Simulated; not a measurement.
## Notes on NaZn11S12

```xyz
24
Lattice="0.0000 5.4523 5.4523 5.4523 0.0000 5.4523 8.1784 8.1784 0.0000" Properties=species:S:1:pos:R:3 pbc="T T T"
Na    0.0000    0.0000    0.0000
Zn    2.7261    2.7261    0.0000
Zn    5.4523    5.4523    0.0000
Zn    2.7261    0.0000    2.7261
Zn    5.4523    2.7261    2.7261
Zn    8.1784    5.4523    2.7261
Zn    0.0000    2.7261    2.7261
Zn    2.7261    5.4523    2.7261
Zn    5.4523    8.1784    2.7261
Zn    2.7261    2.7261    5.4523
Zn    5.4523    5.4523    5.4523
Zn    8.1784    8.1784    5.4523
S     1.3631    1.3631    1.3631
S     4.0892    4.0892    1.3631
S     6.8153    6.8153    1.3631
S     4.0892    1.3631    4.0892
S     6.8153    4.0892    4.0892
S     9.5415    6.8153    4.0892
S     1.3631    4.0892    4.0892
S     4.0892    6.8153    4.0892
S     6.8153    9.5415    4.0892
S     4.0892    4.0892    6.8153
S     6.8153    6.8153    6.8153
S     9.5415    9.5415    6.8153
```

The numbers come from plane-wave PAW DFT: r2SCAN, collinear spin, 500 eV, 3×3×2 Γ-centred k points, fermi-dirac occupations (width 0.1 eV). Nothing was relaxed.

The state carries no moments; the state need not be the lowest.

**Question.** Where is the largest force?

**Answer.** The largest is on S15: 1.99 eV/Å, components (-1.15, -1.15, 1.15). It makes 71° with the line to a nearest neighbour, Zn3 at 2.36 Å.

**Question.** What does the stress say?

**Answer.** The pressure is -1.0 GPa (compression positive), so with the atoms held at these fractions the cell would first shrink; the forces are large, so a full relaxation may end otherwise.

**Question.** Is there a gap?

**Answer.** It is a metal, with about 6.6 states/eV a cell as the mean within 0.25 eV of the Fermi level, mostly S p (91 %).

**Question.** How is the charge shared?

**Answer.** Bader charges in e: Na +0.80, Zn +0.96, S -0.99 to -0.93. In the mean Zn gives up most and S takes most.

Origin: a cell with a point defect, so it need not be a known compound. Caveats: the k mesh is coarse if the cell is a metal; atoms or cell far from equilibrium.

Cost: the run behind this (24 atoms in its input) needed 4.5 min of wall time on 4 threads (processor not recorded). The program was a development build.
